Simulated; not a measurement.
Ga started midway between two neighbours in spinel MgGa2O4, 57 atoms, charge +2

All numbers below come from an electronic-structure code, DFT, PBEsol, PAW, plane waves.

Command:

```sh
dft run in.yaml --threads 8 --pin off --max-ram 118750MiB --runs-dir r --events-out ev --progress --plain --backend cuda --devices 0,
```

The input less its lattice and atoms (starting moments on atoms near the defect: 1 μB in all):

```yaml
crystal:
  symmetry: { detect: false }
kpoints:
  mp_grid: { grid: [1, 1, 1], shift: [0.25, 0.25, 0.25] }
hamiltonian:
  xc: pbesol
total_charge: 2
magnetization:
  spin_polarized: true
scf:
  occupations: { method: fermi_dirac, width: 0.01 }
relax:
  f_tol: 0.03
  max_steps: 80
  escape_saddle: false
  adjacent_minimum: "off"
output:
  forces: true
  eigenvalues: true
  populations: true
  charged_corrections: { epsilon: 9.5 }
```

Start:

```
Mg Ga O
1.0
     8.35997    0.00000    0.00000
     0.00000    8.35997    0.00000
     0.00000    0.00000    8.35997
Mg Ga O
8 17 32
Cartesian
  7.3106 3.1589 3.1288
  3.1339 7.2985 3.1072
  3.1522 3.1310 7.3075
  1.0481 1.0568 1.0884
  7.3022 7.2900 7.3086
  5.2262 5.2250 1.0575
  5.2368 1.0506 5.2064
  1.0524 5.2691 5.2191
  4.1530 0.0165 0.0027
  6.2869 2.0940 8.3420
  6.3016 0.0005 2.1304
  8.3377 4.1897 8.3431
  2.0614 6.2448 0.0095
  8.3522 0.0060 4.1853
  4.2331 4.2251 5.1157
  2.0913 2.0654 4.1751
  2.1081 4.1775 2.0752
  4.2219 2.1256 2.0907
  6.2806 6.2524 4.2031
  2.0642 0.0170 6.2203
  6.2710 4.1885 6.2492
  8.3523 6.2433 2.0931
  0.0013 2.1164 6.2622
  4.2155 6.2438 6.2622
  4.1323 4.1470 3.1621
  4.3044 0.1350 2.0067
  6.1883 2.0261 2.0583
  4.2684 2.0113 0.1702
  6.1841 0.0754 0.0896
  0.1147 4.2629 1.9945
  1.9912 6.2123 2.0129
  0.0841 6.1979 0.0908
  1.9915 4.2810 0.0912
  0.1299 0.0818 6.1892
  2.0040 1.9680 6.2068
  0.1215 1.9791 4.2860
  1.9797 0.1048 4.2569
  2.1771 2.1732 2.1947
  4.0406 3.9925 1.2449
  4.0398 2.1978 4.0894
  2.1619 4.0838 4.0517
  4.2581 4.2767 6.1851
  6.1987 6.2148 6.1470
  4.2450 6.1646 4.2871
  6.1611 4.2964 4.2964
  6.3378 6.3679 2.1844
  8.2826 8.2531 2.2004
  8.2560 6.3484 4.0674
  6.3556 8.2426 4.0899
  6.3279 2.1994 6.3706
  8.2874 4.1253 6.3572
  8.2614 2.1869 8.2673
  6.3792 4.0879 8.2384
  2.1932 6.3607 6.3761
  4.0847 8.3128 6.3695
  4.0730 6.3641 8.2786
  2.2209 8.2395 8.2270
```

Steps:

```csv
step,energy less the first (eV),largest force component (eV/Å)
start,0.000,134.042
1,-23.909,25.261
2,-29.289,10.117
3,-31.213,4.458
4,-32.274,1.485
5,-32.922,1.254
6,-33.541,0.886
7,-34.229,0.763
8,-34.679,0.738
9,-34.762,0.595
10,-34.793,0.476
11,-34.844,0.048
12,-34.846,0.017
```

A structure on the way, about -29.29 eV from the start:

```xyz
57
Lattice="8.3600 0.0000 0.0000 0.0000 8.3600 0.0000 0.0000 0.0000 8.3600" Properties=species:S:1:pos:R:3 pbc="T T T"
Mg    7.2976    3.1377    3.1517
Mg    3.1199    7.2865    3.1405
Mg    3.0930    3.0866    7.4377
Mg    1.0334    1.0499    1.0597
Mg    7.3128    7.3107    7.3180
Mg    5.2924    5.2905    0.9393
Mg    5.2518    1.0564    5.1909
Mg    1.0680    5.2661    5.2015
Ga    4.1536    8.3476    8.3511
Ga    6.2967    2.0591    8.3304
Ga    6.2793    8.3450    2.1028
Ga    8.3332    4.1882    8.3399
Ga    2.0538    6.2835    8.3488
Ga    0.0051    0.0076    4.1778
Ga    4.2133    4.2047    5.0557
Ga    2.0827    2.0595    4.1479
Ga    1.9653    4.1667    1.9823
Ga    4.2022    1.9891    1.9874
Ga    6.3039    6.2851    4.2157
Ga    2.0777    0.0256    6.2559
Ga    6.3851    4.1873    6.3489
Ga    8.3459    6.2680    2.0922
Ga    0.0334    2.0938    6.2613
Ga    4.1984    6.3682    6.3682
Ga    4.1700    4.2098    3.0148
O     4.2838    0.0483    2.0074
O     6.1630    2.0177    2.0374
O     4.2982    1.9280    0.0752
O     6.1728    0.0738    0.0919
O     0.0261    4.2807    1.9938
O     1.9959    6.1724    2.0053
O     0.0754    6.1876    0.1017
O     1.9211    4.3138    0.0387
O     0.1213    0.0783    6.1718
O     2.0367    2.0078    6.1665
O     0.1131    1.9958    4.2801
O     2.0010    0.1003    4.2742
O     2.1901    2.1937    2.1709
O     4.0179    3.9950    1.2810
O     4.0715    2.2461    4.0384
O     2.2160    4.0971    4.0047
O     4.2817    4.3041    6.5749
O     6.1675    6.1816    6.1768
O     4.2552    6.1508    4.3515
O     6.1542    4.2900    4.3570
O     6.3325    6.3432    2.2092
O     8.2592    8.2691    2.1954
O     8.2647    6.3508    4.0724
O     6.3664    8.2587    4.0778
O     6.3569    2.2131    6.3425
O     8.3372    4.0964    6.3441
O     8.2653    2.1896    8.2515
O     6.3979    4.0592    8.2736
O     2.2078    6.3631    6.3497
O     4.0921    8.3467    6.3496
O     4.0592    6.3829    8.2990
O     2.2004    8.2689    8.2570
```

End:

```
Mg Ga O
1.0
     8.35997    0.00000    0.00000
     0.00000    8.35997    0.00000
     0.00000    0.00000    8.35997
Mg Ga O
8 17 32
Cartesian
  7.3608 3.0997 3.1150
  3.0983 7.3621 3.1150
  3.0488 3.0506 7.4569
  1.0045 1.0064 1.0566
  7.3833 7.3851 7.4069
  5.2840 5.2860 0.5554
  5.2152 1.0002 5.2357
  0.9979 5.2173 5.2358
  4.1331 0.0152 8.3548
  6.2820 2.0330 8.3577
  6.2110 8.3368 2.0976
  0.0133 4.1349 8.3547
  2.0312 6.2837 8.3577
  0.0164 0.0181 4.1383
  3.8043 3.8069 4.6926
  1.9882 1.9896 4.0923
  2.0726 4.1887 2.0504
  4.1867 2.0747 2.0502
  6.4656 6.4675 4.5671
  2.0656 0.0074 6.2651
  6.3278 4.1145 6.2808
  8.3347 6.2128 2.0976
  0.0055 2.0676 6.2649
  4.1126 6.3300 6.2804
  5.0350 5.0354 3.1066
  4.2548 0.0924 1.9929
  6.1541 1.9913 2.0223
  4.2894 1.9505 0.0833
  6.1463 0.0626 0.1247
  0.0904 4.2567 1.9927
  1.9891 6.1560 2.0225
  0.0607 6.1482 0.1248
  1.9486 4.2911 0.0834
  0.0830 0.0848 6.1478
  2.0076 2.0095 6.1233
  0.0678 1.9593 4.2461
  1.9577 0.0693 4.2460
  2.1979 2.1996 2.1396
  4.1125 4.1155 1.7823
  4.0221 2.0573 4.0723
  2.0547 4.0238 4.0721
  4.2712 4.2725 6.4043
  6.1590 6.1612 6.3891
  4.4156 6.4180 4.3045
  6.4170 4.4172 4.3050
  6.2012 6.2027 2.1234
  8.1842 8.1863 2.1529
  8.2883 6.3982 4.0908
  6.3963 8.2904 4.0908
  6.3581 2.1612 6.3214
  8.2819 4.0532 6.3612
  8.2706 2.1293 8.2508
  6.4350 3.9814 8.2261
  2.1592 6.3599 6.3215
  4.0511 8.2842 6.3610
  3.9794 6.4369 8.2258
  2.1274 8.2725 8.2509
```

The run converged.

Time: 18 s of wall time on one NVIDIA GB300 with 8 processor threads, on a host shared with other runs; peak host memory 2 GiB.

**Question.** How much energy did the relaxation gain, and which atom moved most?

**Answer.** 34.85 eV in 12 steps, from a start with small random displacements (neighbours that lie too close to an added atom are first pushed off); atom 25 (Ga) moved 1.27 Å, the median atom 0.07 Å (drift of the whole cell removed).

The moment started at 1 μB and ended at 1.0 μB; no other spin state is shown. The one k point has no symmetry partners, which can distort the end along one axis.
